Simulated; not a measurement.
# Sr2NiTeO6: a trial structure relaxed, part 2 of 3

Where does Sr2NiTeO6 go from the start given, K2NaCrF6 type (Fm-3m, No. 225)?

DFT PBE, scalar-relativistic, plane waves, PAW. Earlier steps stand in the parts before.

**4. The relaxation**

input.yaml reads:

```yaml
crystal:
  lattice:
    - [0.0, 3.9961997772, 3.9961997772]
    - [3.9961997772, 0.0, 3.9961997772]
    - [3.9961997772, 3.9961997772, 0.0]
  atoms:
    - { symbol: Sr, position: [0.25, 0.25, 0.25] }
    - { symbol: Sr, position: [0.75, 0.75, 0.75] }
    - { symbol: Ni, position: [0.5, 0.5, 0.5], spin: 1.72 }
    - { symbol: Te, position: [0.0, 0.0, 0.0] }
    - { symbol: O, position: [0.7571681487, 0.2428318513, 0.2428318513] }
    - { symbol: O, position: [0.2428318513, 0.7571681487, 0.2428318513] }
    - { symbol: O, position: [0.2428318513, 0.7571681487, 0.7571681487] }
    - { symbol: O, position: [0.7571681487, 0.2428318513, 0.7571681487] }
    - { symbol: O, position: [0.2428318513, 0.2428318513, 0.7571681487] }
    - { symbol: O, position: [0.7571681487, 0.7571681487, 0.2428318513] }
basis:
  ecutwfc: 420
kpoints:
  mp_grid: { grid: [8, 8, 8] }
hamiltonian:
  xc: pbe
scf:
  occupations: { method: gaussian, width: 0.1 }
output:
  forces: true
  stress: true
  eigenvalues: true
  populations: true
magnetization:
  spin_polarized: true
relax:
  adjacent_minimum: "off"
  f_tol: 0.01
  max_steps: 80
  cell: { stress_tol: 0.05 }
```

Command:

```sh
$ dft run input.yaml --threads 1 --pin off --max-ram 2560MiB --backend cpu --events-out ev --progress --plain --runs-dir out
```

What it wrote:

```text
Warning: RAYON_NUM_THREADS=1 ignored (pool sized by the plan → 1); use --threads N
Engine: dft, aarch64-unknown-linux-gnu
Pseudopotentials: kind: paw
Pseudopotential: Sr, paw, valence charge 10, recommended cutoff 420 eV (normal), Sr.paw
Pseudopotential: Ni, paw, valence charge 18, recommended cutoff 420 eV (normal), Ni.paw
Pseudopotential: Te, paw, valence charge 16, recommended cutoff 420 eV (normal), Te.paw
Pseudopotential: O, paw, valence charge 6, recommended cutoff 420 eV (normal), O.paw
Functional definition: PBE
  parameter kappa = 0.804
  parameter beta = 0.06672455060314922
  exchange = pbe_x(kappa = kappa, mu = beta*pi^2/3)
  correlation = pbe_c(beta = beta)
Crystal: 10 atoms, lattice volume = 127.636 Å³
Basis set: ecut = 420 eV, 2445 PW (Γ), exchange–correlation on 80×80×80 points (8 copies of the dense FFT grid, shifted against one another)
Bands: 56, of which v1, the nominal top of the filled ones, is band 45 counted from 1 (44 counted from 0)
Symmetry: 48 space group operations
Space group: Fm-3m (ITA 225), of the structure as read, at distance tolerance 5.0e-5 Å
Magnetic group: BNS 225.116 (UNI 1618), of the structure as read, at distance tolerance 5.0e-5 Å
k-points: 29 of 512
Non-local potential: Sr, projectors of the file, l = 0: 3, l = 1: 2, l = 2: 2
Non-local potential: Ni, projectors of the file, l = 0: 3, l = 1: 2, l = 2: 3, l = 3: 1
Non-local potential: Te, projectors of the file, l = 0: 2, l = 1: 2, l = 2: 2, l = 3: 2
Non-local potential: O, projectors of the file, l = 0: 2, l = 1: 2, l = 2: 1
PAW form: soft (Blöchl's): semilocal exchange-correlation on the pseudo side does not see the compensation charge
PAW one-centre angular grid: Sr, 110 points (default); XC on 64 Gauss nodes
PAW one-centre angular grid: Ni, 590 points (default); XC on 64 Gauss nodes
PAW one-centre angular grid: Te, 590 points (default); XC on 64 Gauss nodes
PAW one-centre angular grid: O, 110 points (default); XC on 64 Gauss nodes
Initial density: superposition of atomic densities (chi_scale 0.1, normalization cell, long waves kept (reshape's long-wave potential 0.01 eV rms))
Starting moments: Σ|m| = 1.72 μB on 1 of 10 sites
Initial wavefunctions: pseudopotential atomic-orbital guess
Functional: x = pbe(κ = 0.804, μ = 0.2195149727645171), c = pbe(β = 0.06672455060314922)
SCF iter   1: F=—  HF=-23317.782833 eV  |F-HF|=—  |Δ(HF+E_count)|=         —  Δρ=6.76e-2 (↑4.93e-2 ↓6.76e-2)  dr2=1.68e1  dr2_m=3.26e-1  M=1.847 μB ∫|m|=1.853 μB  β_m=0.30  ethr=3.10e-3  ⟨swp⟩=8.5  Hψ=15282  notcnv=0
Mixer restart at iter 1: flushing history
preconditioner: auto → Resta (q_TF=auto, 2.574 Å⁻¹)  ε∞=5.1  [insulator: Δε(μ)=0.104 eV  Ē_g=13.379 eV  σ=0.100 eV  W_gap=0.54  n_scr=26 (ndim 8)  ℏωp=27.1 eV  f_vac=0.000  D(μ)=2.02/eV (n_scr^D=14)  ε∞_Penn≈5.1]
spin=Collinear: Resta preconditioning applied to the charge; magnetization (m = ρ↑ − ρ↓) channel mixes plain (no charge-response kernel on spin).
SCF iter   2: F=—  HF=-23316.746551 eV  |F-HF|=—  |Δ(HF+E_count)|=    1.04e0  Δρ=3.42e-2 (↑2.52e-2 ↓3.42e-2)  dr2=4.68e0  dr2_m=2.18e-1  M=1.986 μB ∫|m|=2.006 μB  β_m=0.40  ethr=3.10e-3  ⟨swp⟩=3.4  Hψ=7169  notcnv=0  defer=241
SCF iter   3: F=—  HF=-23315.973883 eV  |F-HF|=—  |Δ(HF+E_count)|=   7.73e-1  Δρ=1.88e-2 (↑1.49e-2 ↓1.88e-2)  dr2=1.43e0  dr2_m=5.18e-2  M=1.996 μB ∫|m|=2.026 μB  β_m=0.49  ethr=3.10e-3  ⟨swp⟩=3.9  Hψ=6072  notcnv=0  defer=224
SCF iter   4: F=—  HF=-23315.708009 eV  |F-HF|=—  |Δ(HF+E_count)|=   2.66e-1  Δρ=4.33e-3 (↑4.29e-3 ↓4.33e-3)  dr2=8.05e-2  dr2_m=1.37e-4  M=2.000 μB ∫|m|=2.049 μB  β_m=0.73  ethr=1.59e-3  ⟨swp⟩=3.9  Hψ=6211  notcnv=0  defer=224
SCF iter   5: F=—  HF=-23315.712283 eV  |F-HF|=—  |Δ(HF+E_count)|=         —  Δρ=1.43e-3 (↑1.43e-3 ↓1.10e-3)  dr2=4.10e-3  dr2_m=8.31e-4  M=2.000 μB ∫|m|=2.049 μB  β_m=0.73  ethr=8.94e-5  ⟨swp⟩=3.0  Hψ=5552  notcnv=0  defer=198
Mixer restart at iter 5: flushing history
SCF iter   6: F=—  HF=-23315.712382 eV  |F-HF|=—  |Δ(HF+E_count)|=   9.81e-5  Δρ=6.21e-4 (↑4.22e-4 ↓6.21e-4)  dr2=1.27e-3  dr2_m=6.33e-5  M=2.000 μB ∫|m|=2.050 μB  β_m=0.86  ethr=4.56e-6  ⟨swp⟩=2.0  Hψ=5907  notcnv=0  defer=207
SCF iter   7: F=—  HF=-23315.713338 eV  |F-HF|=—  |Δ(HF+E_count)|=   9.57e-4  Δρ=1.11e-3 (↑8.25e-4 ↓1.11e-3)  dr2=2.70e-3  dr2_m=4.12e-5  M=2.000 μB ∫|m|=2.050 μB  β_m=0.63  ethr=1.41e-6  ⟨swp⟩=2.0  Hψ=5922  notcnv=0  defer=207  recentre
SCF iter   8: F=—  HF=-23315.712564 eV  |F-HF|=—  |Δ(HF+E_count)|=   7.74e-4  Δρ=1.46e-4 (↑1.12e-4 ↓1.46e-4)  dr2=5.67e-5  dr2_m=6.36e-6  M=2.000 μB ∫|m|=2.051 μB  β_m=0.81  ethr=1.41e-6  ⟨swp⟩=2.0  Hψ=5929  notcnv=0  defer=207
SCF iter   9: F=—  HF=-23315.712569 eV  |F-HF|=—  |Δ(HF+E_count)|=   4.73e-6  Δρ=9.88e-5 (↑6.30e-5 ↓9.88e-5)  dr2=2.35e-5  dr2_m=1.12e-6  M=2.000 μB ∫|m|=2.051 μB  β_m=0.72  ethr=6.30e-8  ⟨swp⟩=2.1  Hψ=5151  notcnv=0  defer=207
SCF iter  10: F=—  HF=-23315.712565 eV  |F-HF|=—  |Δ(HF+E_count)|=   3.87e-6  Δρ=2.06e-5 (↑1.95e-5 ↓2.06e-5)  dr2=1.07e-6  dr2_m=5.42e-9  M=2.000 μB ∫|m|=2.051 μB  β_m=0.84  ethr=2.61e-8  ⟨swp⟩=2.0  Hψ=4690  notcnv=0  defer=207
SCF iter  11: F=—  HF=-23315.712565 eV  |F-HF|=—  |Δ(HF+E_count)|=   4.29e-7  Δρ=8.96e-6 (↑6.43e-6 ↓8.96e-6)  dr2=1.96e-7  dr2_m=2.90e-9  M=2.000 μB ∫|m|=2.051 μB  β_m=0.89  ethr=1.19e-9  ⟨swp⟩=2.0  Hψ=4346  notcnv=0  defer=207
SCF iter  12: F=-23315.712565 eV  HF=-23315.712565 eV  |F-HF|=9.50e-10  |Δ(HF+E_count)|=   1.56e-8  Δρ=1.98e-6 (↑9.18e-7 ↓1.98e-6)  dr2=8.90e-9  dr2_m=5.43e-10  M=2.000 μB ∫|m|=2.051 μB  ethr=1.11e-10  ⟨swp⟩=11.9  Hψ=16775  notcnv=0
SCF 1 converged in 12 iterations: F = -23315.712565 eV  dr2 = 8.90e-9
relax step   1: F+E_penalty+E_count = -23315.71256540 eV  Δ(F+E_penalty+E_count) = +0.000e0 eV  max|allowed force component| = 1.110e-2 eV/Å  Δτ_max = 0.0000 Å  P = +0.286 GPa  Ω = 127.636 Å³  (12 SCF iters, dr2 threshold 1.00e-7 eV, accepted)
Crystal: 10 atoms, lattice volume = 127.859 Å³
Initial density: handed on by an earlier stage of this run
Starting moments: Σ|m| = 1.72 μB on 1 of 10 sites; this step starts from the density that it was given
Initial wavefunctions: those handed on with the density
iter 1 solved again at ethr=7.26e-8 eV; its pass at ethr=3.10e-3 eV (dr2=6.53e-5 eV) is discarded
SCF iter   1: F=—  HF=-23315.711994 eV  |F-HF|=—  |Δ(HF+E_count)|=         —  Δρ=1.35e-4 (↑1.14e-4 ↓1.35e-4)  dr2=5.18e-5  dr2_m=3.71e-6  M=2.000 μB ∫|m|=2.051 μB  β_m=0.65  ethr=7.26e-8  ⟨swp⟩=2.0  Hψ=13299  notcnv=0
preconditioner: auto → Resta (q_TF=auto, 2.573 Å⁻¹)  ε∞=4.8  [insulator: Δε(μ)=0.151 eV  Ē_g=13.967 eV  σ=0.100 eV  W_gap=0.64  n_scr=26 (ndim 8)  ℏωp=27.1 eV  f_vac=0.004  D(μ)=0.35/eV (n_scr^D=0)  ε∞_Penn≈4.8]
spin=Collinear: Resta preconditioning applied to the charge; magnetization (m = ρ↑ − ρ↓) channel mixes plain (no charge-response kernel on spin).
SCF iter   2: F=—  HF=-23315.711990 eV  |F-HF|=—  |Δ(HF+E_count)|=   3.79e-6  Δρ=5.02e-5 (↑4.58e-5 ↓5.02e-5)  dr2=8.73e-6  dr2_m=1.59e-7  M=2.000 μB ∫|m|=2.051 μB  β_m=0.45  ethr=5.76e-8  ⟨swp⟩=2.0  Hψ=5120  notcnv=0
SCF iter   3: F=—  HF=-23315.711992 eV  |F-HF|=—  |Δ(HF+E_count)|=   1.45e-6  Δρ=2.37e-5 (↑1.96e-5 ↓2.37e-5)  dr2=2.55e-6  dr2_m=6.35e-8  M=2.000 μB ∫|m|=2.051 μB  β_m=0.66  ethr=9.70e-9  ⟨swp⟩=2.0  Hψ=4490  notcnv=0
SCF iter   4: F=—  HF=-23315.711994 eV  |F-HF|=—  |Δ(HF+E_count)|=   2.45e-6  Δρ=1.27e-5 (↑6.20e-6 ↓1.27e-5)  dr2=5.33e-7  dr2_m=2.95e-8  M=2.000 μB ∫|m|=2.051 μB  β_m=0.83  ethr=2.83e-9  ⟨swp⟩=2.0  Hψ=4467  notcnv=0
SCF iter   5: F=—  HF=-23315.711995 eV  |F-HF|=—  |Δ(HF+E_count)|=   7.01e-7  Δρ=1.57e-5 (↑1.57e-5 ↓1.41e-5)  dr2=5.15e-7  dr2_m=1.01e-9  M=2.000 μB ∫|m|=2.051 μB  β_m=0.60  ethr=5.92e-10  ⟨swp⟩=2.0  Hψ=5863  notcnv=0
SCF iter   6: F=-23315.711995 eV  HF=-23315.711995 eV  |F-HF|=6.66e-9  |Δ(HF+E_count)|=   2.69e-7  Δρ=2.73e-6 (↑1.77e-6 ↓2.73e-6)  dr2=1.30e-8  dr2_m=4.83e-10  M=2.000 μB ∫|m|=2.051 μB  ethr=2.28e-10  ⟨swp⟩=2.7  Hψ=12508  notcnv=0
SCF 2 converged in 6 iterations: F = -23315.711995 eV  dr2 = 1.30e-8
relax step   2: F+E_penalty+E_count = -23315.71199453 eV  Δ(F+E_penalty+E_count) = +5.709e-4 eV  max|allowed force component| = 1.976e-3 eV/Å  Δτ_max = 0.0000 Å  P = +0.029 GPa  Ω = 127.859 Å³  energy of the carried Pulay correction = -7.904e-4 eV  (6 SCF iters, dr2 threshold 2.05e-7 eV, accepted)
Initial wavefunctions: pseudopotential atomic-orbital guess (no wavefunctions were taken with the density)
iter 1 solved again at ethr=3.72e-7 eV; its pass at ethr=3.10e-3 eV (dr2=3.34e-4 eV) is discarded
SCF iter   1: F=—  HF=-23315.712606 eV  |F-HF|=—  |Δ(HF+E_count)|=         —  Δρ=6.44e-6 (↑5.79e-6 ↓6.44e-6)  dr2=5.00e-8  dr2_m=9.38e-10  M=2.000 μB ∫|m|=2.051 μB  β_m=0.65  ethr=3.72e-7  ⟨swp⟩=3.5  Hψ=25090  notcnv=0
eigensolver tolerance schedule: the retry pair's looser diagonalisation over-reported the residual by 6689.32 of it (diagonalisation noise at 4.05 of the residual, at the tolerance the schedule requests for it); recorded, not acted on — ethr = c·dr2/N_el stays at c = 1.0e-1
spin=Collinear: Resta preconditioning applied to the charge; magnetization (m = ρ↑ − ρ↓) channel mixes plain (no charge-response kernel on spin).
SCF iter   2: F=—  HF=-23315.712606 eV  |F-HF|=—  |Δ(HF+E_count)|=   6.30e-7  Δρ=2.46e-6 (↑2.40e-6 ↓2.46e-6)  dr2=1.54e-8  dr2_m=1.38e-10  M=2.000 μB ∫|m|=2.051 μB  β_m=0.52  ethr=5.56e-11  ⟨swp⟩=4.0  Hψ=9446  notcnv=0
SCF iter   3: F=—  HF=-23315.712606 eV  |F-HF|=—  |Δ(HF+E_count)|=   1.24e-9  Δρ=1.22e-6 (↑1.18e-6 ↓1.22e-6)  dr2=1.63e-9  dr2_m=8.09e-12  M=2.000 μB ∫|m|=2.051 μB  β_m=0.62  ethr=1.71e-11  ⟨swp⟩=2.0  Hψ=4482  notcnv=0
SCF iter   4: F=—  HF=-23315.712606 eV  |F-HF|=—  |Δ(HF+E_count)|=   1.91e-9  Δρ=3.83e-7 (↑1.46e-7 ↓3.83e-7)  dr2=2.45e-10  dr2_m=2.53e-11  M=2.000 μB ∫|m|=2.051 μB  β_m=0.68  ethr=1.81e-12  ⟨swp⟩=2.0  Hψ=4732  notcnv=0
SCF iter   5: F=—  HF=-23315.712606 eV  |F-HF|=—  |Δ(HF+E_count)|=  1.89e-10  Δρ=1.70e-7 (↑1.70e-7 ↓1.30e-7)  dr2=5.45e-11  dr2_m=1.34e-11  M=2.000 μB ∫|m|=2.051 μB  β_m=0.78  ethr=1.00e-12  ⟨swp⟩=2.0  Hψ=4268  notcnv=0
SCF iter   6: F=—  HF=-23315.712606 eV  |F-HF|=—  |Δ(HF+E_count)|=  6.55e-11  Δρ=2.01e-7 (↑7.10e-8 ↓2.01e-7)  dr2=9.35e-11  dr2_m=6.17e-12  M=2.000 μB ∫|m|=2.051 μB  β_m=0.89  ethr=1.00e-12  ⟨swp⟩=1.1  Hψ=3258  notcnv=0
SCF iter   7: F=-23315.712606 eV  HF=-23315.712606 eV  |F-HF|=2.55e-11  |Δ(HF+E_count)|=  1.46e-11  Δρ=1.41e-7 (↑5.03e-8 ↓1.41e-7)  dr2=3.37e-11  dr2_m=2.61e-12  M=2.000 μB ∫|m|=2.051 μB  ethr=1.00e-12  ⟨swp⟩=4.7  Hψ=12950  notcnv=0
SCF 3 converged in 7 iterations: F = -23315.712606 eV  dr2 = 3.37e-11
relax step   3: F+E_penalty+E_count = -23315.71260561 eV  Δ(F+E_penalty+E_count) = -6.111e-4 eV  max|allowed force component| = 2.026e-3 eV/Å  Δτ_max = 0.0000 Å  P = +0.038 GPa  Ω = 127.859 Å³  stress off target by 3.85e-2 GPa  SCF on the basis re-selected at this cell (its energy is not comparable with the rows above)  (7 SCF iters)
basis re-selected at this cell: Δ(F+E_penalty+E_count) = -6.111e-4 eV, ΔP = +0.010 GPa vs the last step (what re-selecting the basis moved, of the pressure what is left beyond the Pulay correction that the steps carried, after the strain that the cell walked since its last selection, with what the two solves' SCF thresholds leave and, on support functions, any second-order correction that the steps lacked; it is no measure of the basis error at this ecutwfc). This SCF's stress stands 3.85e-2 GPa from its target on what of the cell is left free (relax.cell.stress_tol is 5.00e-2 GPa) and its largest allowed force component is 2.03e-3 eV/Å (relax.f_tol is 1.00e-2 eV/Å): within both
SCF converged after 7 iterations
Magnetization: 1.9999 μB (46.0000 up, 44.0000 down)
Absolute magnetization: 2.0501 μB (∫|ρ↑−ρ↓|, with the PAW one-centre terms)
Spin contamination: 0.0031 ħ² per cell (⟨S²⟩ above its minimum at these occupations)
Per-site moments (μB) at R_I (Å): [(-0.0014748838745148808, 1.1665361714900155), (-0.0014748838745149593, 1.1665361714900153), (1.564725479790461, 0.8483336824636342), (0.028341861061403767, 0.8010588800629938), (0.052212925903695376, 0.8010588800629941), (0.05221292590369552, 0.8010588800629941), (0.05221292590369538, 0.8010588800629938), (0.05221292590369557, 0.8010588800629938), (0.05221292590369545, 0.8010588800629941), (0.052212925903695376, 0.8010588800629941)]
Free energy (F): -23315.712606 eV
Harris-Foulkes:  -23315.712606 eV  (|F-HF|=2.55e-11)
Internal energy: -23315.710874 eV  (E = F + TS)
E sigma→0 (E₀):  -23315.711740 eV
Entropy (-TS):   -0.001732 eV (-0.173 meV/atom)
Fermi energy:    10.519332 eV
--- Per-component energies (eV) ---
  E_band       = -712.860652
  E_kinetic    = 2006.018875
  E_local      = -9019.051066  (includes V_loc(G=0)·N_el)
  E_nonlocal   = 1025.811296
  E_hartree    = 3795.476134
  E_xc         = -999.260026
  E_vxc        = -1104.226819  (∫ρ·V_xc dr)
  E_paw        = -12638.167448  (= ΣΔE_a)
  E_vpaw       = -1212.380095  (= ΣTr[D̂ρ^β])
  E_aug_tail   = 0.015246  (compensation charges beyond the density's cutoff)
  E_ewald      = -7486.553885
  E_smearing   = -0.001732  (= −TS)
  E_closure    = 0.000000  (closes the sum)
  Σ components = -23315.712606   (vs F -23315.712606, Δ=0.00e0)
--- Forces (eV/Å), atoms counted from 1 ---
  atom   1  Sr     0.00000000     0.00000000     0.00000000
  atom   2  Sr    -0.00000000    -0.00000000    -0.00000000
  atom   3  Ni     0.00000000     0.00000000    -0.00000000
  atom   4  Te     0.00000000    -0.00000000     0.00000000
  atom   5  O     -0.00202585    -0.00000000    -0.00000000
  atom   6  O      0.00000000    -0.00202585    -0.00000000
  atom   7  O      0.00202585    -0.00000000     0.00000000
  atom   8  O     -0.00000000     0.00202585     0.00000000
  atom   9  O      0.00000000     0.00000000    -0.00202585
  atom  10  O     -0.00000000    -0.00000000     0.00202585
  max |Σ_I F_I| component: 1.40e-17 eV/Å
--- Stress (GPa, compression-positive) ---
        0.038499      -0.000000      -0.000000
       -0.000000       0.038499      -0.000000
       -0.000000      -0.000000       0.038499
  P = ⅓ Tr σ = 0.0385 GPa (0.385 kbar)
--- Band table (eV; the first three rows and the last of 58) ---
  k-point 0 ↑: bands = ["-93.7504", "-54.1267", "-54.1267", "-54.1267", "-28.1007", "-28.1007", "-28.0006", "-28.0006", "-28.0006", "-23.1447", "-23.1001", "-9.7480", "-7.5464", "-7.5464", "-7.5464", "-6.5273", "-6.5273", "-5.3139", "-5.3139", "-5.3139", "-5.1235", "-5.1235", "-5.1235", "-0.5444", "4.0935", "4.0935", "4.0935", "5.8938", "5.8938", "6.3702", "6.3702", "6.3702", "8.4395", "8.4395", "8.4395", "8.6971", "8.6971", "8.6971", "9.0249", "9.0249", "9.0249", "9.5828", "9.5828", "9.5828", "10.2960", "10.2960", "11.2952", "15.1351", "15.1351", "15.3912", "15.3912", "15.3912", "15.9202", "17.2200", "17.2200", "17.2200"]
  k-point 1 ↑: bands = ["-93.7505", "-54.1267", "-54.1267", "-54.1267", "-28.1007", "-28.1007", "-28.0006", "-28.0006", "-28.0006", "-23.1428", "-23.1015", "-9.7401", "-7.6297", "-7.5470", "-7.5470", "-6.5571", "-6.5571", "-5.2905", "-5.2905", "-5.2474", "-5.1050", "-5.1050", "-5.1011", "-0.4312", "3.9509", "4.0848", "4.0848", "5.9896", "5.9896", "6.3286", "6.4011", "6.4011", "8.2386", "8.2386", "8.3276", "8.4740", "8.6687", "8.6687", "9.0782", "9.1240", "9.1240", "9.4601", "9.4601", "9.5379", "10.1641", "10.1641", "11.6270", "15.3111", "15.3111", "15.4746", "15.6492", "15.6492", "16.1231", "17.3276", "17.3276", "17.3325"]
  k-point 2 ↑: bands = ["-93.7505", "-54.1267", "-54.1267", "-54.1267", "-28.1007", "-28.1007", "-28.0007", "-28.0006", "-28.0006", "-23.1374", "-23.1058", "-9.7184", "-7.8178", "-7.5474", "-7.5474", "-6.6270", "-6.6270", "-5.2276", "-5.2276", "-5.1046", "-5.0700", "-5.0700", "-5.0425", "-0.1371", "3.6009", "4.0671", "4.0671", "6.2554", "6.2554", "6.2585", "6.4996", "6.4996", "7.6471", "7.8314", "7.8314", "8.5726", "8.5734", "8.5734", "9.1031", "9.1459", "9.1459", "9.2579", "9.2579", "9.4172", "9.9171", "9.9171", "12.3295", "15.6396", "15.7630", "15.7630", "16.2549", "16.2549", "16.5656", "17.6114", "17.6114", "17.7038"]
  k-point 28 ↓: bands = ["-91.7044", "-52.1312", "-52.1312", "-52.1312", "-28.0754", "-28.0753", "-27.9805", "-27.9805", "-27.9804", "-23.1214", "-23.1214", "-9.6036", "-7.8716", "-7.6017", "-7.6017", "-6.7400", "-6.5405", "-5.0616", "-5.0586", "-5.0088", "-5.0088", "-4.9670", "-4.8158", "0.6069", "3.8545", "4.4799", "4.4799", "6.2060", "6.2362", "6.2362", "6.9088", "7.4830", "7.6123", "7.7166", "7.7166", "7.8631", "7.8631", "8.0483", "8.2583", "8.9953", "8.9953", "10.1449", "10.1449", "10.3996", "10.9721", "11.9578", "14.8976", "17.1534", "17.1534", "17.4041", "17.6788", "17.6845", "17.6845", "17.9551", "18.0021", "18.2834"]
--- Relaxed structure (2 steps of the walk, 2 accepted, 1 SCFs on fresh bases) ---
  F+E_penalty+E_count = -23315.71260561 eV   max|allowed force component| = 2.026e-3 eV/Å   (the final SCF, on the basis selected at the relaxed cell)
  cell:  # Å, volume = 127.8587 Å³
    - [5.095372032895589e-35, 3.9985274243069773, 3.9985274243069773]
    - [3.9985274243069773, 1.2738430082238973e-34, 3.9985274243069773]
    - [3.9985274243069773, 3.9985274243069773, 7.643058049343385e-35]
  atoms:
    - { symbol: Sr, position: [0.25, 0.25, 0.25] }
    - { symbol: Sr, position: [0.7499999999999999, 0.7499999999999999, 0.7499999999999999] }
    - { symbol: Ni, position: [0.5, 0.5, 0.5] }
    - { symbol: Te, position: [4.2391922049895005e-23, -4.2391922049895135e-23, -4.239192204989503e-23] }
    - { symbol: O, position: [0.7571654867789966, 0.24283451322100336, 0.24283451322100336] }
    - { symbol: O, position: [0.24283451322100336, 0.7571654867789966, 0.24283451322100336] }
    - { symbol: O, position: [0.24283451322100336, 0.7571654867789966, 0.7571654867789968] }
    - { symbol: O, position: [0.7571654867789966, 0.24283451322100336, 0.7571654867789968] }
    - { symbol: O, position: [0.24283451322100336, 0.24283451322100336, 0.7571654867789966] }
    - { symbol: O, position: [0.7571654867789966, 0.7571654867789966, 0.24283451322100336] }
--- Löwdin populations: 10 sites ---
  site symbol       q [e]    m [muB]
     0     Sr      8.2995    -0.0011
     1     Sr      8.2995    -0.0011
     2     Ni     16.7994     1.5494
     3     Te     13.4155     0.0451
     4      O      7.0468     0.0668
     5      O      7.0468     0.0668
     6      O      7.0468     0.0668
     7      O      7.0468     0.0668
     8      O      7.0468     0.0668
     9      O      7.0468     0.0668
  spilling = 0.010059 (of n_electrons = 90.000000)
```

Wall time 1.8 min (1 thread of Arm Neoverse V2, shared host); peak memory 0.64 GiB.

Step by step:

```csv
step,energy from step 1 (eV/cell),largest force component (eV/Å),pressure (GPa),volume (Å³)
1,0.0000,0.0111,0.29,127.64
2,0.0006,0.0020,0.03,127.86
3,0.0000,0.0020,0.04,127.86
```

Step 1 is the start. Step 3 repeats the geometry before it on a plane-wave basis chosen anew for that cell, so its energy need not be comparable with the rows above.

Lengths and angles in the start's conventional setting:

|  | before | after | change |
| --- | --- | --- | --- |
| a (Å) | 7.992 | 7.997 | +0.1 % |
| b (Å) | 7.992 | 7.997 | +0.1 % |
| c (Å) | 7.992 | 7.997 | +0.1 % |
| volume (Å³/atom) | 12.76 | 12.79 | +0.2 % |
| shortest distance (Å) | 1.941 | 1.942 | +0.1 % |
| space group (0.01 Å) | Fm-3m | Fm-3m | same |

The run keeps the 48 symmetry operations of the start, so it could not have lowered the symmetry.

By site:

```
atom  moment in the atom's sphere (μB)  Löwdin electrons
 Sr1                              0.00              8.30
 Sr2                              0.00              8.30
 Ni3                              1.56             16.80
 Te4                              0.03             13.42
  O5                              0.05              7.05
  O6                              0.05              7.05
  O7                              0.05              7.05
  O8                              0.05              7.05
  O9                              0.05              7.05
 O10                              0.05              7.05
```

The Löwdin counts miss 0.91 of the 90 electrons, which the atomic orbitals do not span, so they are no charges.

(Part 2 of 3 ends here.)
